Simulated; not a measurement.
Computed with an electronic-structure code, DFT PBE, scalar-relativistic, plane waves, PAW. Settings: cutoff 420 eV, Γ-centred meshes spaced at most about 0.3 Å⁻¹, and about 0.25 Å⁻¹ or finer for metals (2π included), Gaussian smearing. No spin polarisation.

These are static total energies at zero pressure.

Two relaxed structures of Al3BAs2:

1.

```cif
data_structure
_symmetry_space_group_name_H-M 'P-3m1'
_symmetry_Int_Tables_number 164
_cell_length_a 3.5159
_cell_length_b 3.5159
_cell_length_c 8.9523
_cell_angle_alpha 90.000
_cell_angle_beta 90.000
_cell_angle_gamma 120.000
_cell_volume 95.84
loop_
_atom_site_label
_atom_site_type_symbol
_atom_site_symmetry_multiplicity
_atom_site_Wyckoff_symbol
_atom_site_fract_x
_atom_site_fract_y
_atom_site_fract_z
_atom_site_occupancy
Al1 Al 2 d 0.33333 0.66667 0.89168 1
Al2 Al 1 b 0.00000 0.00000 0.50000 1
B1 B 1 a 0.00000 0.00000 0.00000 1
As1 As 2 d 0.33333 0.66667 0.31931 1
```

2.

```cif
data_structure
_symmetry_space_group_name_H-M 'P4mm'
_symmetry_Int_Tables_number 99
_cell_length_a 4.3697
_cell_length_b 4.3697
_cell_length_c 5.8668
_cell_angle_alpha 90.000
_cell_angle_beta 90.000
_cell_angle_gamma 90.000
_cell_volume 112.02
loop_
_atom_site_label
_atom_site_type_symbol
_atom_site_symmetry_multiplicity
_atom_site_Wyckoff_symbol
_atom_site_fract_x
_atom_site_fract_y
_atom_site_fract_z
_atom_site_occupancy
Al1 Al 1 a 0.00000 0.00000 0.67943 1
Al2 Al 2 c 0.50000 0.00000 0.96781 1
B1 B 1 b 0.50000 0.50000 0.89933 1
As1 As 1 a 0.00000 0.00000 0.25472 1
As2 As 1 b 0.50000 0.50000 0.28037 1
```

Question: Which form is favoured at zero pressure, and by what margin per atom?

Answer: Cell 1 is lower, by 0.37 eV/atom. Cell 1 has space group P-3m1 (No. 164), 16.0 Å³/atom and no gap on its mesh; cell 2 has space group P4mm (No. 99), 18.7 Å³/atom and no gap. Counting As or B atoms around Al (for each partner element, those within 1.25 times its shortest distance or 1.15 times the sum of covalent radii, where it is the nearest in units of that sum or under 1.3; a slash parts the counts of unlike sites), cell 1 has Al 6 and cell 2 has Al 1/6. The denser one is the lower, and pressure would at first widen the difference. Even the lower one lies +0.06 eV/atom against the reference forms of the elements (uncorrected), so neither is stable at this level. Both come from invented guesses.

Cells relaxed within their symmetry can be saddle points.
